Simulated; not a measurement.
## Al₃InSb₄: rattling a relaxed structure

It was reached by relaxing an invented guess, and it needn't be the stable form of this composition.

Theory: DFT PBE, scalar-relativistic, plane waves, PAW. Cutoff 420 eV; k points 6×6×6 on the computed 8-atom cell (Γ-centred); Gaussian smearing, width 0.02 eV; no spin polarisation.

The cell below (8 atoms, space group I-42m (No. 121)) is relaxed within its symmetry.

```
CELL_PARAMETERS angstrom
-3.16110 3.16110 6.31680
3.16110 -3.16110 6.31680
3.16110 3.16110 -6.31680
ATOMIC_POSITIONS crystal
Al 0.50000 0.50000 0.00000
Al 0.25000 0.75000 0.50000
Al 0.75000 0.25000 0.50000
In 0.00000 0.00000 0.00000
Sb 0.86843 0.86843 0.47805
Sb 0.39038 0.39038 0.52195
Sb 0.13157 0.60962 0.00000
Sb 0.60962 0.13157 0.00000
```

For the test it was strained at random (σ = 1.5 % a component), the atoms were moved at random (σ = 0.15 Å), and all was relaxed again on a coarse 4×4×4 mesh (in the run’s order of axes) with 0.10 eV smearing, with no symmetry imposed.

These runs have no spin–orbit coupling, which can matter for Sb.

Question: Is the structure stable against such a distortion?

Answer: It returns, within 1 meV/atom of the unmoved cell on that mesh and with the same symmetry when read at 0.1 Å. No instability shows in this cell; modes of other wave vectors, which need another repeat, aren't tested.

Wall time of the runs with 8 atoms in the input, where recorded: PBE single point, 5.4 s; PBE cell relaxation (2 runs), 59 to 97 s each. They ran on one thread of AMD EPYC 9R45 (Zen 5). The times give a sense of scale, and aren't a controlled comparison. The hosts were shared, so the times are rough. The program was a development build.
